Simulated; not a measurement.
input.yaml

```yaml
crystal:
  lattice:
    - [2.7013333996, 0.0, 0.0]
    - [-1.3506666998, 2.3394233482, 0.0]
    - [0.0, 0.0, 4.5535026497]
  atoms:
    - { symbol: Si, position: [0.3333333333, 0.6666666667, 0.25] }
    - { symbol: Si, position: [0.6666666667, 0.3333333333, 0.75] }
hamiltonian:
  xc: pbe
  pseudopotentials:
    kind: paw
    paw:
      Si: "pseudopotentials/Si.paw"
basis:
  ecutwfc: 420
  fft_grid_basis: typed
kpoints:
  mp_grid: { grid: [22, 22, 11], shift: [0, 0, 0] }
magnetization:
  spin_polarized: false
scf:
  occupations: { method: fermi_dirac, width: 0.1 }
```

Terminal output

```
Engine: dft, x86_64-unknown-linux-gnu
Pseudopotentials: kind: paw
Pseudopotential: Si, paw, valence charge 4, recommended cutoff 420 eV (normal) 
Functional definition: PBE
  parameter kappa = 0.804
  parameter beta = 0.06672455060314922
  exchange = pbe_x(kappa = kappa, mu = beta*pi^2/3)
  correlation = pbe_c(beta = beta)
Crystal: 2 atoms, lattice volume = 28.776 Å³
Basis set: ecut = 420 eV, 549 PW (Γ)
Bands: 8, of which v1, the nominal top of the filled ones, is band 4 counted from 1 (3 counted from 0)
Symmetry: 24 space group operations
Space group: P63/mmc (ITA 194), of the structure as read, at distance tolerance 3.1e-5 Å
k-points: 312 of 5324
Non-local potential: Si, projectors of the file, l = 0: 2, l = 1: 2, l = 2: 2
PAW form: soft (Blöchl's): semilocal exchange-correlation on the pseudo side does not see the compensation charge
PAW one-centre angular grid: Si, 110 points (default); XC on 64 Gauss nodes
Initial density: superposition of atomic densities (neutral atoms: chi_scale 0, normalization atom), corrected by the library's trained network
Initial wavefunctions: pseudopotential atomic-orbital guess
Functional: x = pbe(κ = 0.804, μ = 0.2195149727645171), c = pbe(β = 0.06672455060314922)
SCF iter   1: F=—  HF=-1270.622556 eV  |F-HF|=—  |Δ(HF+E_count)|=         —  Δρ=2.85e-3  dr2=1.21e-3  ethr=1.77e-3  ⟨swp⟩=5.0  Hψ=19064  notcnv=0
SCF iter   2: F=—  HF=-1270.622854 eV  |F-HF|=—  |Δ(HF+E_count)|=   2.99e-4  Δρ=1.74e-3  dr2=4.66e-4  ethr=1.51e-5  ⟨swp⟩=1.4  Hψ=5171  notcnv=0
SCF iter   3: F=—  HF=-1270.623008 eV  |F-HF|=—  |Δ(HF+E_count)|=   1.53e-4  Δρ=7.29e-5  dr2=6.19e-7  ethr=5.82e-6  ⟨swp⟩=1.2  Hψ=2567  notcnv=0
SCF iter   4: F=—  HF=-1270.623009 eV  |F-HF|=—  |Δ(HF+E_count)|=   1.54e-6  Δρ=1.58e-5  dr2=1.33e-8  ethr=7.74e-9  ⟨swp⟩=2.1  Hψ=3708  notcnv=0
iter 5 did not close the SCF: its close was put off for the readings that it lacked (scf_convergence_deferred on its scf_iter line)
SCF iter   5: F=-1270.623009 eV  HF=-1270.623009 eV  |F-HF|=2.02e-10  |Δ(HF+E_count)|=   6.07e-8  Δρ=1.75e-6  dr2=5.09e-10  ethr=1.66e-10  ⟨swp⟩=2.0  Hψ=3705  notcnv=0
SCF iter   6: F=-1270.623009 eV  HF=-1270.623009 eV  |F-HF|=1.59e-12  |Δ(HF+E_count)|=  2.57e-10  Δρ=1.83e-7  dr2=6.10e-12  ethr=6.36e-12  ⟨swp⟩=1.0  Hψ=7457  notcnv=0
SCF 1 converged in 6 iterations: F = -1270.623009 eV  dr2 = 6.10e-12
SCF converged after 6 iterations
Free energy (F): -1270.623009 eV
Harris-Foulkes:  -1270.623009 eV  (|F-HF|=1.59e-12)
Internal energy: -1270.594401 eV  (E = F + TS)
E sigma→0 (E₀):  -1270.608705 eV
Entropy (-TS):   -0.028609 eV (-14.304 meV/atom)
Fermi energy:    10.811233 eV
--- Per-component energies (eV) ---
  E_band       = 40.610100
  E_kinetic    = 82.210932
  E_local      = 5.731166  (includes V_loc(G=0)·N_el)
  E_nonlocal   = 50.593176
  E_hartree    = 0.836618
  E_xc         = -112.154531
  E_vxc        = -95.827110  (∫ρ·V_xc dr)
  E_paw        = -1024.262298  (= ΣΔE_a)
  E_vpaw       = -3.771318  (= ΣTr[D̂ρ^β])
  E_aug_tail   = 0.000015  (compensation charges beyond the density's cutoff)
  E_ewald      = -273.549479
  E_smearing   = -0.028609  (= −TS)
  E_closure    = 0.000000  (closes the sum)
  Σ components = -1270.623009   (vs F -1270.623009, Δ=0.00e0)
```

The run behind this (2 atoms in its input) took 6.4 s of wall time on one thread (processor not recorded). The program was a development build.
